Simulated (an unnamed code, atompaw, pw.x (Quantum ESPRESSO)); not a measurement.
**pw.x on bcc Pt: one setting changed**

Potential: PAW, atompaw 4.2.0.5, LDA (PW92); core [Kr] 4d10, reference 4f13 5s2 5p6 5d10 6s1 6p0; waves: 5s (bound); 6s (bound); 5p (bound); 6p (bound, empty); 5d (bound); 5d channel at 0.95 Ry; 4f (bound); 4f channel at -5.79 Ry; local part: troulliermartins scheme with l = 4 at 0 Ry, radius 1.70 bohr; core correction: smooth core density matched at 2.10 bohr; augmentation: besselshape compensation charge, radius 2.15 bohr; PAW radius 2.20 bohr; waves and projectors: bloechl.

The reference run (k-mesh 15³, cutoffs 135/900 Ry, Fermi–Dirac 0.01 Ry, mixing_beta 0.4, conv_thr 1e-9, no spin) gives 0.31 GPa at 15.016 Å³/atom, where all-electron LAPW gives -1.65 GPa. This run, with its own iteration cap, changes electron_maxstep to 2, a wrong or extreme entry chosen on purpose.

```
&control
  calculation='scf', prefix='x', pseudo_dir='./', outdir='./tmp', tstress=.true., disk_io='none'
/
&system
  ibrav=0, nat=1, ntyp=1, ecutwfc=135, ecutrho=900, nbnd=26,
  occupations='smearing', smearing='fd', degauss=0.01
/
&electrons
  conv_thr=1e-09, mixing_beta=0.4, electron_maxstep=2
/
ATOMIC_SPECIES
Pt 1.0 Pt.UPF
CELL_PARAMETERS angstrom
  -1.55416845 1.55416845 1.55416845
  1.55416845 -1.55416845 1.55416845
  1.55416845 1.55416845 -1.55416845
ATOMIC_POSITIONS crystal
Pt 0.0000 0.0000 0.0000
K_POINTS automatic
15 15 15 0 0 0
```

```bash
pw.x < Pt.scf.in > Pt.scf.out
```

How does the run end?

It does not reach self-consistency within its iteration cap.

```
Message from routine setup:
     using ibrav=0 with symmetry is DISCOURAGED, use correct ibrav instead
     lattice parameter (alat)  =       5.0870  a.u.
     unit-cell volume          =     101.3330 (a.u.)^3
     number of electrons       =        32.00
     number of Kohn-Sham states=           26
     kinetic-energy cutoff     =     135.0000  Ry
     charge density cutoff     =     900.0000  Ry
     scf convergence threshold =      1.0E-09
     Exchange-correlation= SLA PW NOGX NOGC
     number of k points=   120  Fermi-Dirac smearing, width (Ry)=  0.0100
     iteration #  1     ecut=   135.00 Ry     beta= 0.40
     c_bands:  1 eigenvalues not converged
     total energy              =   -1653.04307302 Ry
     estimated scf accuracy    <       0.05456989 Ry
     iteration #  2     ecut=   135.00 Ry     beta= 0.40
     total energy              =   -1653.04375974 Ry
     estimated scf accuracy    <       0.05857143 Ry
     convergence NOT achieved after   2 iterations: stopping
     Message from routine punch:
     Nothing written, as per user request (disk_io='none')
```

The run took about 25 s on one core of a shared host (AMD EPYC 9R45 96-Core Processor, 96 threads, 376 GiB, load 27).

Quantum ESPRESSO was version 7.5.
